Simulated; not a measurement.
input.yaml

```yaml
crystal:
  lattice:
    - [-1.5562007129, 1.5562007129, 1.5562007129]
    - [1.5562007129, -1.5562007129, 1.5562007129]
    - [1.5562007129, 1.5562007129, -1.5562007129]
  atoms:
    - { symbol: Ir, position: [0.0, 0.0, 0.0], spin: 0.448 }
hamiltonian:
  xc: pbe
  pseudopotentials:
    kind: paw
    paw:
      Ir: "pseudopotentials/Ir.paw"
basis:
  ecutwfc: 420
  fft_grid_basis: typed
kpoints:
  mp_grid: { grid: [23, 23, 23], shift: [0, 0, 0] }
magnetization:
  spin_polarized: true
scf:
  occupations: { method: fermi_dirac, width: 0.05 }
```

and its output:

```
Engine: dft, aarch64-unknown-linux-gnu
Pseudopotentials: kind: paw
Pseudopotential: Ir, paw, valence charge 17, recommended cutoff 420 eV (normal) 
Functional definition: PBE
  parameter kappa = 0.804
  parameter beta = 0.06672455060314922
  exchange = pbe_x(kappa = kappa, mu = beta*pi^2/3)
  correlation = pbe_c(beta = beta)
Crystal: 1 atoms, lattice volume = 15.075 Å³
Basis set: ecut = 420 eV, 321 PW (Γ)
Bands: 13, of which v1, the nominal top of the filled ones, is band 9 counted from 1 (8 counted from 0)
Symmetry: 48 space group operations
Space group: Im-3m (ITA 229), of the structure as read, at distance tolerance 2.5e-5 Å
Magnetic group: BNS 229.140 (UNI 1642), of the structure as read, at distance tolerance 2.5e-5 Å
k-points: 364 of 12167
Non-local potential: Ir, projectors of the file, l = 0: 3, l = 1: 2, l = 2: 2, l = 3: 1
PAW form: soft (Blöchl's): semilocal exchange-correlation on the pseudo side does not see the compensation charge
PAW one-centre angular grid: Ir, 590 points (default); XC on 64 Gauss nodes
Initial density: superposition of atomic densities (chi_scale 0.1, normalization cell)
Starting moments: Σ|m| = 0.448 μB on 1 of 1 site
Initial wavefunctions: pseudopotential atomic-orbital guess
Functional: x = pbe(κ = 0.804, μ = 0.2195149727645171), c = pbe(β = 0.06672455060314922)
iter 1 solved again at ethr=1.47e-3 eV; its pass at ethr=3.10e-3 eV (dr2=2.50e-1 eV) is discarded
SCF iter   1: F=—  HF=-11934.629287 eV  |F-HF|=—  |Δ(HF+E_count)|=         —  Δρ=2.61e-2 (↑2.35e-2 ↓2.61e-2)  dr2=2.52e-1  dr2_m=2.06e-2  M=0.487 μB ∫|m|=0.487 μB  β_m=0.30  ethr=1.47e-3  ⟨swp⟩=1.0  Hψ=62202  notcnv=0
Mixer restart at iter 1: flushing history
SCF iter   2: F=—  HF=-11934.555465 eV  |F-HF|=—  |Δ(HF+E_count)|=   7.38e-2  Δρ=1.48e-2 (↑1.48e-2 ↓1.33e-2)  dr2=3.40e-2  dr2_m=1.32e-2  M=0.500 μB ∫|m|=0.500 μB  β_m=0.40  ethr=1.47e-3  ⟨swp⟩=2.8  Hψ=15467  notcnv=0
SCF iter   3: F=—  HF=-11934.630270 eV  |F-HF|=—  |Δ(HF+E_count)|=   7.48e-2  Δρ=8.94e-3 (↑8.94e-3 ↓4.42e-3)  dr2=2.88e-3  dr2_m=4.45e-3  M=0.512 μB ∫|m|=0.514 μB  β_m=0.70  ethr=2.00e-4  ⟨swp⟩=2.5  Hψ=16685  notcnv=0
SCF iter   4: F=—  HF=-11934.685904 eV  |F-HF|=—  |Δ(HF+E_count)|=   5.56e-2  Δρ=1.63e-3 (↑1.63e-3 ↓5.84e-4)  dr2=2.19e-4  dr2_m=1.41e-4  M=0.521 μB ∫|m|=0.526 μB  β_m=0.85  ethr=1.69e-5  ⟨swp⟩=2.0  Hψ=19454  notcnv=0  defer=2
SCF iter   5: F=—  HF=-11934.687402 eV  |F-HF|=—  |Δ(HF+E_count)|=   1.50e-3  Δρ=1.90e-4 (↑1.90e-4 ↓1.22e-4)  dr2=2.84e-6  dr2_m=2.74e-6  M=0.524 μB ∫|m|=0.530 μB  β_m=0.92  ethr=1.29e-6  ⟨swp⟩=2.5  Hψ=15948  notcnv=0  defer=2
SCF iter   6: F=—  HF=-11934.687402 eV  |F-HF|=—  |Δ(HF+E_count)|=   5.97e-7  Δρ=6.51e-5 (↑2.30e-5 ↓6.51e-5)  dr2=4.74e-7  dr2_m=2.09e-7  M=0.525 μB ∫|m|=0.531 μB  β_m=0.96  ethr=1.67e-8  ⟨swp⟩=2.0  Hψ=15380  notcnv=0  defer=2
SCF iter   7: F=—  HF=-11934.687402 eV  |F-HF|=—  |Δ(HF+E_count)|=   3.75e-7  Δρ=1.18e-5 (↑7.77e-6 ↓1.18e-5)  dr2=5.07e-8  dr2_m=1.61e-9  M=0.525 μB ∫|m|=0.531 μB  β_m=0.98  ethr=2.79e-9  ⟨swp⟩=2.4  Hψ=14058  notcnv=0  defer=2
SCF iter   8: F=—  HF=-11934.687402 eV  |F-HF|=—  |Δ(HF+E_count)|=   1.34e-8  Δρ=5.43e-7 (↑2.90e-7 ↓5.43e-7)  dr2=4.30e-11  dr2_m=1.36e-11  M=0.526 μB ∫|m|=0.531 μB  β_m=0.99  ethr=2.98e-10  ⟨swp⟩=2.1  Hψ=13070  notcnv=0  defer=2
SCF iter   9: F=-11934.687402 eV  HF=-11934.687402 eV  |F-HF|=1.64e-11  |Δ(HF+E_count)|=  3.64e-12  Δρ=1.70e-7 (↑1.52e-7 ↓1.70e-7)  dr2=1.52e-11  dr2_m=4.26e-14  M=0.526 μB ∫|m|=0.531 μB  ethr=1.00e-12  ⟨swp⟩=1.0  Hψ=27235  notcnv=0
SCF 1 converged in 9 iterations: F = -11934.687402 eV  dr2 = 1.52e-11
SCF converged after 9 iterations
Magnetization: 0.5255 μB (8.7628 up, 8.2372 down)
Absolute magnetization: 0.5313 μB (∫|ρ↑−ρ↓|, with the PAW one-centre terms)
Spin contamination: 0.0020 ħ² per cell (⟨S²⟩ above its minimum at these occupations)
Per-site moments (μB) at R_I (Å): [(0.5025954793394121, 1.1118602143760543)]
Free energy (F): -11934.687402 eV
Harris-Foulkes:  -11934.687402 eV  (|F-HF|=1.64e-11)
Internal energy: -11934.673838 eV  (E = F + TS)
E sigma→0 (E₀):  -11934.680620 eV
Entropy (-TS):   -0.013564 eV (-13.564 meV/atom)
Fermi energy:    23.652726 eV
--- Per-component energies (eV) ---
  E_band       = -108.952262
  E_kinetic    = 622.663414
  E_local      = -1139.897213  (includes V_loc(G=0)·N_el)
  E_nonlocal   = 73.303378
  E_hartree    = 433.209578
  E_xc         = -267.342713
  E_vxc        = -299.231906  (∫ρ·V_xc dr)
  E_paw        = -9223.656008  (= ΣΔE_a)
  E_vpaw       = -232.208997  (= ΣTr[D̂ρ^β])
  E_aug_tail   = 0.000059  (compensation charges beyond the density's cutoff)
  E_ewald      = -2432.954331
  E_smearing   = -0.013564  (= −TS)
  E_closure    = -0.000000  (closes the sum)
  Σ components = -11934.687402   (vs F -11934.687402, Δ=0.00e0)
```

Time and hardware: a run of the calculation behind this needed 4 s of wall time on 2 threads of Intel Xeon Platinum 8488C (Sapphire Rapids), with a peak memory of 0.43 GiB. The command was `dft run input.yaml --threads 2 --pin off --max-ram 6144MiB --backend cpu --events-out ev --progress --plain --runs-dir out`. The host was shared, so the time is rough. The program was a development build.
